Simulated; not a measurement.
BTe as a GaSe-type monolayer, relaxed with r2SCAN. The sheet's in-plane cell has a = 3.556 Å, b = 3.556 Å (γ = 120.0°), and its outermost atoms lie 3.81 Å apart along the normal. B is surrounded by 1 B at 1.71 Å and 3 Te at 2.31 Å; Te is surrounded by 3 B at 2.31 Å.

The axes x, y and z are those of this cell:
```
CELL_PARAMETERS angstrom
3.55605 0.00000 0.00000
-1.77803 3.07963 0.00000
0.00000 0.00000 30.88053
ATOMIC_POSITIONS crystal
B 0.33333 0.66667 0.38393
B 0.33333 0.66667 0.32849
Te 0.66667 0.33333 0.41787
Te 0.66667 0.33333 0.29456
```
Two periodic directions, a and b.

Unstrained: PBE gives an indirect gap of 1.546 eV, from Γ to Γ–M (0.72 of the way from Γ); the least direct gap is 2.362 eV at Γ. A second conduction valley, at K, lies only 24 meV higher, so their order isn't settled. r2SCAN gives an indirect gap of 1.780 eV, from Γ to Γ–M (0.72 of the way from Γ); the least direct gap is 2.675 eV at Γ. A second conduction valley, at K, lies only 1 meV higher, so their order isn't settled. With HSE06 the valence top lies at Γ and the conduction bottom at K, 2.176 eV higher; the smallest vertical gap, at Γ, is 3.172 eV. A second conduction valley, at Γ–M (0.72 of the way from Γ), lies only 1 meV higher, so their order isn't settled. Meshes: PBE 12×12×1, r2SCAN 12×12×1, HSE06 6×6×1. Strains are changes of length per length. After each strain the atoms were relaxed again with r2SCAN within the symmetry that the strain leaves, so tilts or polar shifts that break it weren't tested; points keep the names that they have in the unstrained zone. No spin polarisation. The prototype was imposed, so other structures may be more stable.

**Question.** Estimate what in-plane biaxial -0.5 % does to the gap.

**Answer.** PBE: the gap goes from 1.546 to 1.494 eV (-0.052 eV); the edges go from Γ → Γ–M (0.72) to Γ → K. r2SCAN: the gap goes from 1.780 to 1.701 eV (-0.079 eV); the edges go from Γ → Γ–M (0.72) to Γ → K. HSE06: the gap goes from 2.176 to 2.095 eV (-0.081 eV). The r2SCAN energy rises by 0.7 meV an atom.

**Question.** Apply uniaxial -5.0 % along x, other directions held. How far does the gap move, against the unstrained cell?

**Answer.** PBE: the gap goes from 1.546 to 0.880 eV (-0.666 eV); the edges go from Γ → Γ–M (0.72) to Γ → Γ–K (0.98). r2SCAN: the gap goes from 1.780 to 1.054 eV (-0.726 eV); the edges go from Γ → Γ–M (0.72) to Γ → Γ–K (0.98). HSE06: the gap goes from 2.176 to 1.449 eV (-0.727 eV); the edges go from Γ → K to Γ → Γ–K (0.98). The r2SCAN energy rises by 36.6 meV an atom.

**Question.** Estimate what in-plane biaxial +2.5 % does to the gap.

**Answer.** PBE: the gap goes from 1.546 to 1.580 eV (+0.034 eV); the edges go from Γ → Γ–M (0.72) to Γ → M. r2SCAN: the gap goes from 1.780 to 1.815 eV (+0.035 eV); the edges go from Γ → Γ–M (0.72) to Γ → M. HSE06: the gap goes from 2.176 to 2.219 eV (+0.043 eV); the edges move from Γ → K to Γ → M. The r2SCAN energy rises by 17.3 meV an atom.

**Question.** Apply uniaxial +1.5 % along y, other directions held. How far does the gap move, against the unstrained cell?

**Answer.** PBE: the gap goes from 1.546 to 1.438 eV (-0.108 eV); the edges go from Γ → Γ–M (0.72) to Γ → M. r2SCAN: the gap goes from 1.780 to 1.667 eV (-0.113 eV); the edges go from Γ → Γ–M (0.72) to Γ → M. HSE06: the gap goes from 2.176 to 2.071 eV (-0.105 eV); the edges move from Γ → K to Γ → M [(1/2, 0, 0)]. The r2SCAN energy rises by 2.8 meV an atom.

Spin-orbit coupling is left out, which matters wherever the heavy atoms make up the band edges.

Where an edge lies off the special points, it is a point of the mesh or the k point where a search put PBE's edge or least direct gap, reused for the other functionals, whose own edges may lie a little apart.

The meshes of the hybrids are coarse, so their gaps aren't converged to the digits shown.

Wall times with 4 atoms in the input: PBE single point (5 runs), 4.8 to 11 s each; r2SCAN single point (5 runs), 11 to 24 s each; HSE06 single point (5 runs), 82 s to 3.8 min each. They ran on 4 threads of Arm Neoverse V2. Launch command: `dft run input.yaml --threads 4 --pin off --max-ram 5529MiB --backend cpu --events-out ev --progress --plain --runs-dir out`. The times give a sense of scale, and aren't a controlled comparison. The hosts were shared, so the times are rough. The program was a development build.
